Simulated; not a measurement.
Two states of ZrFe₂

```
CELL_PARAMETERS angstrom
0.07795 3.48148 3.64057
3.69949 -0.04225 3.76077
3.60966 3.51186 0.04757
ATOMIC_POSITIONS crystal
Zr 0.99710 0.97579 0.99699
Zr 0.28392 0.22612 0.18126
Fe 0.69507 0.64686 0.59567
Fe 0.09201 0.61435 0.65237
Fe 0.63196 0.65491 0.09446
Fe 0.67363 0.12978 0.59674
```

Single point with r2SCAN. Cutoff 500 eV, PAW datasets, 5×4×5 (shifted by 0, 0, 0.5 steps) k mesh, fermi-dirac filling (width 0.0161 eV).

State A: Zr1 down, Zr2 down, Fe3 up, Fe4 up, Fe5 up, Fe6 up (collinear spin). State B: no moments (no spin polarisation).

Problem. Compare the two self-consistent states.

Solution. State A is lower by 396.5 meV an atom at zero smearing.

```
state  free energy (meV/atom)  largest moment in a small sphere (μB)  net moment (μB/cell)  gap on mesh (eV)  pressure (GPa)  largest force (eV/Å)
    A                     0.0                                   2.62                  7.11             metal             1.7                  4.36
    B                   396.3                                   0.00                  0.00             metal           -15.0                  1.95
```

Origin: a strained cell with displaced atoms, so it need not be a known compound. Caveats: the k mesh is coarse if the cell is a metal; atoms or cell far from equilibrium.

Of two timed runs behind this (inputs of 6 atoms), the shorter took 3.6 min of wall time and the longer 5.9 min, on one thread (processor not recorded). The program was a development build.
